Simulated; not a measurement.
## AlSiO2: start and end of a relaxation

The cell of AlSiO2 is invented: Al between sheets of the CoO2 type, stage 1 (P1, No. 1) (host SiO2; sites filled 1 of 1). A sheet's type names the database crystal that the layer was cut from. Its size is a rough estimate.

start:

Space group P1 (No. 1). a = 2.736 Å, b = 2.736 Å, c = 4.639 Å, α = 81.90°, β = 72.85°, γ = 61.45°
```csv
atom,site,symmetry,x,y,z
Al,1a,1,0.5288,0.6652,0.2729
Si,1a,1,0.1018,0.0000,0.7963
O,1a,1,0.3348,0.3348,0.0000
O,1a,1,0.8689,0.6652,0.5927
```

Theory: DFT PBE, scalar-relativistic, plane waves, PAW. Cutoff 420 eV, Gaussian smearing, Γ-centred meshes. Cell and atoms relax first on a coarse mesh and then on a finer one. In between, the cell is made exact in the group found at 0.06 Å. In metals the finer mesh still leaves noise of several meV/atom or more. The steps can't lower the symmetry of their start. No spin polarisation in the relaxation; trial moments died out in a coarse test.

end:

Space group C2/m (No. 12). a = 4.667 Å, b = 2.695 Å, c = 11.348 Å, α = 90.00°, β = 98.51°, γ = 90.00°
```tsv
atom	site	symmetry	x	y	z
Al	2d	2/m	0.5000	0.0000	0.5000
Si	2a	2/m	0.0000	0.0000	0.0000
O	4i	m	0.3626	0.0000	0.0816
```

The symmetry goes from P1 (No. 1) to C2/m (No. 12). At a tolerance of 0.15 Å it has R-3m, and so small a departure can be an unfinished slide or mesh noise. The volume per atom grows by 142.1 %, from 7.3 to 17.6 Å³. The shortest distance goes from 1.82 Å (Si–O) to 1.80 Å (Si–O). The energy falls by about 2.3 eV/atom (the start's value is from the coarse mesh). The end is written in a standard setting, so origin, axes and order of atoms can differ from the start's.

| Item | Value |
| --- | --- |
| Volume per atom | 17.6 Å³ |
| Density | 2.0 g/cm³ |
| Formation energy | −1.68 eV/atom |
| Gap on the 20×20×4 mesh of the 4-atom cell | 0 eV (a metal) |

Formation energies are uncorrected and refer to the elements' standard structures at the same level (O₂ as a molecule). It lies below the elements, which doesn't yet make it stable against other compounds or structures.

The last run used Gaussian smearing of 0.10 eV. No dispersion correction is applied, so the spacing and binding between layers, chains or molecules are poorly described. An odd number of electrons in the primitive cell allows no gap without spin; a larger cell or a magnetic state could open one. A structure relaxed within its symmetry needn't be a true minimum. In all, the 4 runs took 32 min on 1 thread of Intel(R) Xeon(R) Processor @ 2.70GHz (shared host).
